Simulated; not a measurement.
**What a trial cell of ZrAl3Si3 relaxes into**

Computed with DFT PBE, scalar-relativistic, plane waves, PAW.

The start puts ZrAl3Si3 on the sites of a reported Ca3PCl3 cell (Pm-3m, No. 221), with Zr in place of P, Si in place of Ca, Al in place of Cl, at a guessed volume.

The final relaxation ran on this input, with the default PAW datasets:

```yaml
crystal:
  lattice:
    - [5.2574854485, 0.0, 0.0]
    - [0.0, 5.2574854485, 0.0]
    - [0.0, 0.0, 5.2574854485]
  atoms:
    - { symbol: Zr, position: [0.0, 0.0, 0.0] }
    - { symbol: Al, position: [0.0, 0.5, 0.5] }
    - { symbol: Al, position: [0.5, 0.0, 0.5] }
    - { symbol: Al, position: [0.5, 0.5, 0.0] }
    - { symbol: Si, position: [0.5, 0.0, 0.0] }
    - { symbol: Si, position: [0.0, 0.5, 0.0] }
    - { symbol: Si, position: [0.0, 0.0, 0.5] }
basis:
  ecutwfc: 420
kpoints:
  mp_grid: { grid: [8, 8, 8] }
hamiltonian:
  xc: pbe
scf:
  occupations: { method: gaussian, width: 0.1 }
output:
  forces: true
  stress: true
  eigenvalues: true
relax:
  adjacent_minimum: "off"
  f_tol: 0.01
  max_steps: 80
  cell: { stress_tol: 0.05 }
```

Launched as:

```bash
dft run input.yaml --threads 1 --pin off --max-ram 2560MiB --backend cpu --events-out ev --progress --plain --runs-dir out
```

The run took 32 s on 1 thread of Arm Neoverse V1, with other jobs on the host, peak memory 0.43 GiB.

The program printed at the end:

```
SCF converged after 5 iterations
Free energy (F): -7701.420240 eV
Harris-Foulkes:  -7701.420240 eV  (|F-HF|=3.64e-12)
Internal energy: -7701.396379 eV  (E = F + TS)
E sigma→0 (E₀):  -7701.408309 eV
Entropy (-TS):   -0.023860 eV (-3.409 meV/atom)
Fermi energy:    7.188439 eV
--- Per-component energies (eV) ---
  E_band       = -123.928018
  E_kinetic    = 515.029360
  E_local      = -1271.365784  (includes V_loc(G=0)·N_el)
  E_nonlocal   = 190.294912
  E_hartree    = 476.608884
  E_xc         = -443.224300
  E_vxc        = -413.678662  (∫ρ·V_xc dr)
  E_paw        = -5892.903772  (= ΣΔE_a)
  E_vpaw       = -97.425718  (= ΣTr[D̂ρ^β])
  E_aug_tail   = 0.000036  (compensation charges beyond the density's cutoff)
  E_ewald      = -1275.835716
  E_smearing   = -0.023860  (= −TS)
  E_closure    = 0.000000  (closes the sum)
  Σ components = -7701.420240   (vs F -7701.420240, Δ=0.00e0)
--- Forces (eV/Å), atoms counted from 1 ---
  atom   1  Zr     0.00000000     0.00000000     0.00000000
  atom   2  Al     0.00000000     0.00000000     0.00000000
  atom   3  Al     0.00000000     0.00000000     0.00000000
  atom   4  Al     0.00000000     0.00000000     0.00000000
  atom   5  Si     0.00000000     0.00000000     0.00000000
  atom   6  Si     0.00000000     0.00000000     0.00000000
  atom   7  Si     0.00000000     0.00000000     0.00000000
  max |Σ_I F_I| component: 3.62e-31 eV/Å
--- Stress (GPa, compression-positive) ---
        0.000994       0.000000       0.000000
        0.000000       0.000994       0.000000
        0.000000       0.000000       0.000994
  P = ⅓ Tr σ = 0.0010 GPa (0.010 kbar)
--- Relaxed structure (3 steps of the walk, 3 accepted, 1 SCFs on fresh bases) ---
  F+E_penalty+E_count = -7701.42023963 eV   max|allowed force component| = 3.158e-31 eV/Å   (the final SCF, on the basis selected at the relaxed cell)
  cell:  # Å, volume = 146.3111 Å³
    - [5.269375, 0.000000, 0.000000]
    - [0.000000, 5.269375, 0.0]
    - [0.000000, 0.0, 5.269375]
  atoms:
    - { symbol: Zr, position: [0.000000, 0.000000, 0.000000] }
    - { symbol: Al, position: [0.000000, 0.5, 0.5] }
    - { symbol: Al, position: [0.5, 0.000000, 0.5] }
    - { symbol: Al, position: [0.5, 0.5, 0.000000] }
    - { symbol: Si, position: [0.5, 0.000000, 0.000000] }
    - { symbol: Si, position: [0.000000, 0.5, 0.000000] }
    - { symbol: Si, position: [0.000000, 0.000000, 0.5] }
```

Absolute energies hang on the potentials; compare differences alone.

The result has space group Pm-3m (No. 221). Zr has 6 Si at 2.63 Å; Al has 4 Si at 2.63 Å; Si has 2 Zr at 2.63 Å and 4 Al at 2.63 Å.

Against the elements it lies at 0.34 eV/atom. The zero of energy is the elements' standard structures at the same level; no fitted shifts are applied.

The k mesh leaves about 4 meV/atom of noise in metals.

A structure relaxed within its symmetry needn't be a true minimum.